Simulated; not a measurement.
Theory: DFT PBE, scalar-relativistic, plane waves, PAW. All cells share a 420 eV cutoff and Γ-centred k meshes spaced at most about 0.3 Å⁻¹ (about 0.25 or finer for metals, 2π included). No spin polarisation.

Temperature and zero-point effects are left out.

Question: Order these relaxed structures of Ge₂Sb₃Se by energy, lowest first, with the energy over the lowest of them.
A.

```xyz
6
Lattice="6.5680 0.0000 0.0000 -3.2840 5.6881 0.0000 0.0000 0.0000 4.5304" Properties=species:S:1:pos:R:3 pbc="T T T"
Ge    0.0000    3.7921    0.0000
Ge    3.2840    1.8960    0.0000
Sb    3.2840    0.0000    2.2652
Sb   -1.6420    2.8440    2.2652
Sb    1.6420    2.8440    2.2652
Se    0.0000    0.0000    2.2652
```

B.

```xyz
6
Lattice="5.8113 0.0000 0.0000 0.0000 5.8113 0.0000 0.0000 0.0000 5.6508" Properties=species:S:1:pos:R:3 pbc="T T T"
Ge    0.0000    2.9056    2.8254
Ge    2.9056    0.0000    2.8254
Sb    2.9056    2.9056    2.8254
Sb    0.0000    2.9056    0.0000
Sb    2.9056    0.0000    0.0000
Se    2.9056    2.9056    0.0000
```

C.

```xyz
6
Lattice="5.1162 0.0000 0.0000 -2.5581 4.4307 0.0000 0.0000 0.0000 6.3399" Properties=species:S:1:pos:R:3 pbc="T T T"
Ge    0.0000    2.9538    4.1831
Ge    2.5581    1.4769    2.1568
Sb    0.0000    2.9538    1.3526
Sb    2.5581    1.4769    4.9872
Sb    0.0000    0.0000    0.0000
Se    0.0000    0.0000    3.1699
```

D.

```xyz
6
Lattice="4.0283 0.0000 0.0000 0.0000 4.0283 0.0000 0.0000 0.0000 9.5524" Properties=species:S:1:pos:R:3 pbc="T T T"
Ge    2.0142    0.0000    6.6125
Ge    0.0000    2.0142    2.9399
Sb    2.0142    0.0000    3.7027
Sb    0.0000    2.0142    5.8497
Sb    0.0000    0.0000    0.0000
Se    2.0142    2.0142    0.0000
```

E.

```xyz
6
Lattice="-2.8139 2.8139 5.3790 2.8139 -2.8139 5.3790 2.8139 2.8139 -5.3790" Properties=species:S:1:pos:R:3 pbc="T T T"
Ge    0.0000    0.0000    7.8914
Ge    0.0000    0.0000    2.8666
Sb    0.0000    2.8139    2.6895
Sb    2.8139    0.0000    2.6895
Sb    0.0000    0.0000    0.0000
Se    0.0000    0.0000    5.3790
```

Answer: D (0 meV/atom), C (39 meV/atom), A (156 meV/atom), B (229 meV/atom), E (243 meV/atom). Forms: D P-4m2; C P-3m1; A P6/mmm; B P4/mmm; E I4/mmm. All come from invented guesses. Even the lowest of the cells shown lies +0.20 eV/atom against the elements.

The k mesh leaves some 4 meV/atom of noise in the energy of each metallic cell. No dispersion correction is applied, so the spacing and binding between layers, chains or molecules are poorly described (P-4m2), and this can change margins and order among such cells. Spin–orbit coupling, which can matter for Sb, is left out. Cells relaxed within their symmetry can be saddle points. Some types were kept out of the candidates beforehand, so the set may lack a known form.
